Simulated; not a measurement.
An input:

```yaml
crystal:
  lattice:
    - [3.1264265076, 0.0, 0.0]
    - [-1.5632132538, 2.7075647787, 0.0]
    - [0.0, 0.0, 10.2109089739]
  atoms:
    - { symbol: Li, position: [0.0, 0.0, 0.0] }
    - { symbol: Li, position: [0.0, 0.0, 0.5] }
    - { symbol: Li, position: [0.3333333333, 0.6666666667, 0.25] }
    - { symbol: Li, position: [0.6666666667, 0.3333333333, 0.75] }
hamiltonian:
  xc: pbe
  pseudopotentials:
    kind: paw
    paw:
      Li: "pseudopotentials/Li.paw"
basis:
  ecutwfc: 420
  fft_grid_basis: typed
kpoints:
  mp_grid: { grid: [12, 12, 3], shift: [0, 0, 0] }
magnetization:
  spin_polarized: false
scf:
  occupations: { method: fermi_dirac, width: 0.1 }
relax:
  max_steps: 60
  f_tol: 0.01
  cell: {}
```

Terminal output

```
Engine: dft, x86_64-unknown-linux-gnu
Pseudopotentials: kind: paw
Pseudopotential: Li, paw, valence charge 3, recommended cutoff 420 eV (normal) 
Functional definition: PBE
  parameter kappa = 0.804
  parameter beta = 0.06672455060314922
  exchange = pbe_x(kappa = kappa, mu = beta*pi^2/3)
  correlation = pbe_c(beta = beta)
Crystal: 4 atoms, lattice volume = 86.435 Å³
Basis set: ecut = 420 eV, 1655 PW (Γ), exchange–correlation on 48×48×144 points (8 copies of the dense FFT grid, shifted against one another)
Bands: 10, of which v1, the nominal top of the filled ones, is band 6 counted from 1 (5 counted from 0)
Symmetry: 24 space group operations
Space group: P63/mmc (ITA 194), of the structure as read, at distance tolerance 4.4e-5 Å
k-points: 38 of 432
Non-local potential: Li, projectors of the file, l = 0: 3, l = 1: 2, l = 2: 1
PAW form: soft (Blöchl's): semilocal exchange-correlation on the pseudo side does not see the compensation charge
PAW one-centre angular grid: Li, 110 points (default); XC on 64 Gauss nodes
Initial density: superposition of atomic densities (neutral atoms: chi_scale 0, normalization atom), corrected by the library's trained network
Initial wavefunctions: pseudopotential atomic-orbital guess
Functional: x = pbe(κ = 0.804, μ = 0.2195149727645171), c = pbe(β = 0.06672455060314922)
SCF iter   1: F=—  HF=-818.772616 eV  |F-HF|=—  |Δ(HF+E_count)|=         —  Δρ=1.72e-4  dr2=3.47e-5  ethr=1.77e-3  ⟨swp⟩=4.2  Hψ=2115  notcnv=0
SCF iter   2: F=—  HF=-818.772360 eV  |F-HF|=—  |Δ(HF+E_count)|=   2.56e-4  Δρ=1.12e-4  dr2=1.60e-5  ethr=2.89e-7  ⟨swp⟩=2.0  Hψ=836  notcnv=0
SCF iter   3: F=—  HF=-818.772367 eV  |F-HF|=—  |Δ(HF+E_count)|=   7.17e-6  Δρ=2.17e-5  dr2=7.17e-7  ethr=1.33e-7  ⟨swp⟩=1.8  Hψ=428  notcnv=0
SCF iter   4: F=—  HF=-818.772367 eV  |F-HF|=—  |Δ(HF+E_count)|=   2.79e-7  Δρ=7.88e-6  dr2=1.04e-7  ethr=5.98e-9  ⟨swp⟩=2.2  Hψ=509  notcnv=0
iter 5 did not close the SCF: its close was put off for the readings that it lacked (scf_convergence_deferred on its scf_iter line)
SCF iter   5: F=-818.772366 eV  HF=-818.772366 eV  |F-HF|=8.80e-10  |Δ(HF+E_count)|=   3.58e-8  Δρ=3.43e-6  dr2=4.80e-9  ethr=8.63e-10  ⟨swp⟩=1.8  Hψ=430  notcnv=0
SCF iter   6: F=-818.772366 eV  HF=-818.772366 eV  |F-HF|=3.68e-11  |Δ(HF+E_count)|=  6.33e-10  Δρ=2.51e-7  dr2=2.63e-11  ethr=4.00e-11  ⟨swp⟩=1.0  Hψ=1144  notcnv=0
SCF 1 converged in 6 iterations: F = -818.772366 eV  dr2 = 2.63e-11
relax step   1: F+E_penalty+E_count = -818.77236648 eV  Δ(F+E_penalty+E_count) = +0.000e0 eV  max|allowed force component| = 1.128e-17 eV/Å  Δτ_max = 0.0000 Å  P = -0.805 GPa  Ω = 86.435 Å³  (6 SCF iters, dr2 threshold 1.00e-7 eV, accepted)
...
SCF 3 converged in 3 iterations: F = -818.786748 eV  dr2 = 5.85e-9
relax step   3: F+E_penalty+E_count = -818.78674816 eV  Δ(F+E_penalty+E_count) = -2.801e-3 eV  max|allowed force component| = 1.243e-17 eV/Å  Δτ_max = 0.0000 Å  P = +0.032 GPa  Ω = 80.802 Å³  energy of the carried Pulay correction = +2.651e-5 eV  (3 SCF iters, dr2 threshold 3.96e-7 eV, accepted)
Initial wavefunctions: pseudopotential atomic-orbital guess (no wavefunctions were taken with the density)
iter 1 solved again at ethr=5.77e-10 eV; its pass at ethr=3.10e-3 eV (dr2=6.92e-8 eV) is discarded
SCF iter   1: F=—  HF=-818.786704 eV  |F-HF|=—  |Δ(HF+E_count)|=         —  Δρ=5.33e-6  dr2=5.19e-9  ethr=5.77e-10  ⟨swp⟩=3.3  Hψ=3335  notcnv=0
SCF iter   2: F=—  HF=-818.786704 eV  |F-HF|=—  |Δ(HF+E_count)|=   2.63e-7  Δρ=2.51e-6  dr2=7.23e-10  ethr=4.32e-11  ⟨swp⟩=2.0  Hψ=643  notcnv=0
SCF iter   3: F=—  HF=-818.786704 eV  |F-HF|=—  |Δ(HF+E_count)|=   7.68e-9  Δρ=7.53e-7  dr2=1.15e-10  ethr=6.02e-12  ⟨swp⟩=2.9  Hψ=620  notcnv=0
SCF iter   4: F=-818.786704 eV  HF=-818.786704 eV  |F-HF|=2.49e-11  |Δ(HF+E_count)|=  7.78e-10  Δρ=1.25e-7  dr2=2.68e-12  ethr=1.00e-12  ⟨swp⟩=3.3  Hψ=1044  notcnv=0
SCF 4 converged in 4 iterations: F = -818.786704 eV  dr2 = 2.68e-12
relax step   4: F+E_penalty+E_count = -818.78670397 eV  Δ(F+E_penalty+E_count) = +4.419e-5 eV  max|allowed force component| = 1.185e-17 eV/Å  Δτ_max = 0.0000 Å  P = +0.033 GPa  Ω = 80.802 Å³  stress off target by 3.51e-2 GPa  SCF on the basis re-selected at this cell (its energy is not comparable with the rows above)  (4 SCF iters)
basis re-selected at this cell: Δ(F+E_penalty+E_count) = +4.419e-5 eV, ΔP = +0.001 GPa vs the last step (what re-selecting the basis moved, of the pressure what is left beyond the Pulay correction that the steps carried, after the strain that the cell walked since its last selection, with what the two solves' SCF thresholds leave and, on support functions, any second-order correction that the steps lacked; it is no measure of the basis error at this ecutwfc). This SCF's stress stands 3.51e-2 GPa from its target on what of the cell is left free (relax.cell.stress_tol is 5.00e-2 GPa) and its largest allowed force component is 1.19e-17 eV/Å (relax.f_tol is 1.00e-2 eV/Å): within both
SCF converged after 4 iterations
Free energy (F): -818.786704 eV
Harris-Foulkes:  -818.786704 eV  (|F-HF|=2.49e-11)
Internal energy: -818.723474 eV  (E = F + TS)
E sigma→0 (E₀):  -818.755089 eV
Entropy (-TS):   -0.063230 eV (-15.807 meV/atom)
Fermi energy:    0.993240 eV
--- Per-component energies (eV) ---
  E_band       = -365.063976
  E_kinetic    = 84.886876
  E_local      = -528.279594  (includes V_loc(G=0)·N_el)
  E_nonlocal   = -132.973366
  E_hartree    = 156.858126
  E_xc         = -40.293464
  E_vxc        = -51.869016  (∫ρ·V_xc dr)
  E_paw        = -84.047755  (= ΣΔE_a)
  E_vpaw       = -50.545160  (= ΣTr[D̂ρ^β])
  E_aug_tail   = 0.000026  (compensation charges beyond the density's cutoff)
  E_ewald      = -274.874323
  E_smearing   = -0.063230  (= −TS)
  E_closure    = -0.000000  (closes the sum)
  Σ components = -818.786704   (vs F -818.786704, Δ=0.00e0)
--- Forces (eV/Å), atoms counted from 1 ---
  atom   1  Li    -0.00000000    -0.00000000     0.00000000
  atom   2  Li     0.00000000    -0.00000000     0.00000000
  atom   3  Li     0.00000000    -0.00000000     0.00000000
  atom   4  Li    -0.00000000     0.00000000     0.00000000
  max |Σ_I F_I| component: 3.47e-18 eV/Å
--- Stress (GPa, compression-positive) ---
        0.035050      -0.000000       0.000000
        0.000000       0.035050       0.000000
        0.000000       0.000000       0.028405
  P = ⅓ Tr σ = 0.0328 GPa (0.328 kbar)
--- Relaxed structure (3 steps of the walk, 3 accepted, 1 SCFs on fresh bases) ---
  F+E_penalty+E_count = -818.78670397 eV   max|allowed force component| = 1.185e-17 eV/Å   (the final SCF, on the basis selected at the relaxed cell)
  cell:  # Å, volume = 80.8019 Å³
    - [3.059348373376117, 0.0, 0.0]
    - [-1.5296741866880585, 2.6494734103703173, 0.0]
    - [0.0, 0.0, 9.968580401500596]
  atoms:
    - { symbol: Li, position: [-4.329825530668321e-35, -2.919353044606487e-34, 3.683885472141864e-38] }
    - { symbol: Li, position: [3.4824769821447954e-35, 6.964953964289591e-35, 0.49999999999999994] }
    - { symbol: Li, position: [0.3333333333333333, 0.6666666666666667, 0.24999999999999997] }
    - { symbol: Li, position: [0.6666666666666667, 0.3333333333333333, 0.75] }
```

Timing: the PBE relaxation behind this (4 atoms in its input) took 10 s on one thread (processor not recorded). The program was a development build.
